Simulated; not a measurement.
An input:

```yaml
crystal:
  lattice:
    - [3.381055842, 0.0, 0.0]
    - [0.0, 3.381055842, 0.0]
    - [0.0, 0.0, 3.381055842]
  atoms:
    - { symbol: Tl, position: [0.0, 0.0, 0.0] }
hamiltonian:
  xc: blyp
  pseudopotentials:
    kind: paw
    paw:
      Tl: "pseudopotentials/Tl.paw"
basis:
  ecutwfc: 420
  fft_grid_basis: typed
kpoints:
  mp_grid: { grid: [11, 11, 11], shift: [0, 0, 0] }
magnetization:
  spin_polarized: false
scf:
  occupations: { method: fermi_dirac, width: 0.1 }
  lower_state_search: "off"
output:
  stress: true
  write_density: true
  write_potential: true
  elf: true
  volumetric_format: npy
```

Terminal output

```
Engine: dft, aarch64-unknown-linux-gnu
Pseudopotentials: kind: paw
Pseudopotential: Tl, paw, valence charge 13, recommended cutoff 420 eV (normal) 
Functional definition: BLYP
  parameter beta = 0.0042
  parameter a = 0.04918
  parameter b = 0.132
  parameter c = 0.2533
  parameter d = 0.349
  exchange = b88_x(beta = beta)
  correlation = lyp_c(a = a, b = b, c = c, d = d)
Crystal: 1 atoms, lattice volume = 38.651 Å³
Basis set: ecut = 420 eV, 739 PW (Γ), exchange–correlation on 48×48×48 points (8 copies of the dense FFT grid, shifted against one another)
Bands: 11, of which v1, the nominal top of the filled ones, is band 7 counted from 1 (6 counted from 0)
Symmetry: 48 space group operations
Space group: Pm-3m (ITA 221), of the structure as read, at distance tolerance 3.4e-5 Å
k-points: 56 of 1331
Non-local potential: Tl, projectors of the file, l = 0: 2, l = 1: 2, l = 2: 2, l = 3: 1
PAW form: soft (Blöchl's): semilocal exchange-correlation on the pseudo side does not see the compensation charge
PAW frozen core: Tl, regenerated for the run's functional, and the local potential with it (the file was generated under x = pbe(κ = 0.804, μ = 0.2195149727645171), c = pbe(β = 0.06672455060314922))
PAW one-centre angular grid: Tl, 590 points (default); XC on 64 Gauss nodes
Initial density: superposition of atomic densities (neutral atoms: chi_scale 0, normalization atom), corrected by the library's trained network
Initial wavefunctions: pseudopotential atomic-orbital guess
Functional: x = b88, c = lyp
SCF iter   1: F=—  HF=-11471.995126 eV  |F-HF|=—  |Δ(HF+E_count)|=         —  Δρ=4.63e-3  dr2=5.96e-3  ethr=1.77e-3  ⟨swp⟩=5.6  Hψ=3902  notcnv=0
SCF iter   2: F=—  HF=-11471.993483 eV  |F-HF|=—  |Δ(HF+E_count)|=   1.64e-3  Δρ=2.17e-3  dr2=1.59e-3  ethr=4.59e-5  ⟨swp⟩=2.0  Hψ=1398  notcnv=0
SCF iter   3: F=—  HF=-11471.993588 eV  |F-HF|=—  |Δ(HF+E_count)|=   1.05e-4  Δρ=3.14e-4  dr2=5.02e-5  ethr=1.23e-5  ⟨swp⟩=2.4  Hψ=970  notcnv=0
SCF iter   4: F=—  HF=-11471.993639 eV  |F-HF|=—  |Δ(HF+E_count)|=   5.09e-5  Δρ=4.27e-5  dr2=6.92e-7  ethr=3.86e-7  ⟨swp⟩=2.0  Hψ=690  notcnv=0
iter 5 did not close the SCF: its close was put off for the readings that it lacked (scf_convergence_deferred on its scf_iter line)
SCF iter   5: F=-11471.993639 eV  HF=-11471.993639 eV  |F-HF|=6.24e-8  |Δ(HF+E_count)|=   5.80e-8  Δρ=2.16e-5  dr2=9.46e-8  ethr=5.32e-9  ⟨swp⟩=2.1  Hψ=968  notcnv=0
SCF iter   6: F=-11471.993639 eV  HF=-11471.993639 eV  |F-HF|=1.44e-9  |Δ(HF+E_count)|=   9.14e-8  Δρ=2.55e-6  dr2=2.94e-9  ethr=7.28e-10  ⟨swp⟩=6.0  Hψ=3428  notcnv=0
SCF 1 converged in 6 iterations: F = -11471.993639 eV  dr2 = 2.94e-9
SCF converged after 6 iterations
Free energy (F): -11471.993639 eV
Harris-Foulkes:  -11471.993639 eV  (|F-HF|=1.44e-9)
Internal energy: -11471.970407 eV  (E = F + TS)
E sigma→0 (E₀):  -11471.982023 eV
Entropy (-TS):   -0.023232 eV (-23.232 meV/atom)
Fermi energy:    7.267404 eV
--- Per-component energies (eV) ---
  E_band       = -34.091945
  E_kinetic    = 332.077212
  E_local      = -1080.275978  (includes V_loc(G=0)·N_el)
  E_nonlocal   = 315.462286
  E_hartree    = 403.400029
  E_xc         = -227.510128
  E_vxc        = -138.345595  (∫ρ·V_xc dr)
  E_paw        = -10193.896228  (= ΣΔE_a)
  E_vpaw       = -269.811659  (= ΣTr[D̂ρ^β])
  E_aug_tail   = 0.000030  (compensation charges beyond the density's cutoff)
  E_ewald      = -1021.082980
  E_core_change = -0.144651  (= ΣΔE_core)
  E_smearing   = -0.023232  (= −TS)
  E_closure    = -0.000000  (closes the sum)
  Σ components = -11471.993639   (vs F -11471.993639, Δ=0.00e0)
--- Stress (GPa, compression-positive) ---
        0.043513       0.000000       0.000000
       -0.000000       0.043513       0.000000
        0.000000       0.000000       0.043513
  P = ⅓ Tr σ = 0.0435 GPa (0.435 kbar)
--- Band table (eV; the first three rows and the last of 56) ---
  k-point 0: bands = ["-4.7406", "-4.7406", "-4.0909", "-4.0909", "-4.0909", "-1.5465", "13.0198", "13.0198", "13.0198", "15.8556", "17.3959"]
  k-point 1: bands = ["-4.7375", "-4.7042", "-4.1057", "-4.1057", "-4.0896", "-1.4402", "11.7906", "13.1453", "13.1453", "16.2973", "17.4503"]
  k-point 2: bands = ["-4.7291", "-4.6094", "-4.1450", "-4.1450", "-4.0863", "-1.1187", "9.7893", "13.5046", "13.5046", "16.6599", "17.6141"]
  k-point 55: bands = ["-4.4925", "-4.4906", "-4.4906", "-3.8973", "-3.8973", "4.7279", "8.8697", "8.8697", "8.9837", "14.0206", "14.7272"]
```

Time and hardware: the BLYP equation of state behind this needed 1.1 s of wall time on 2 threads (processor not recorded). The program was a development build.
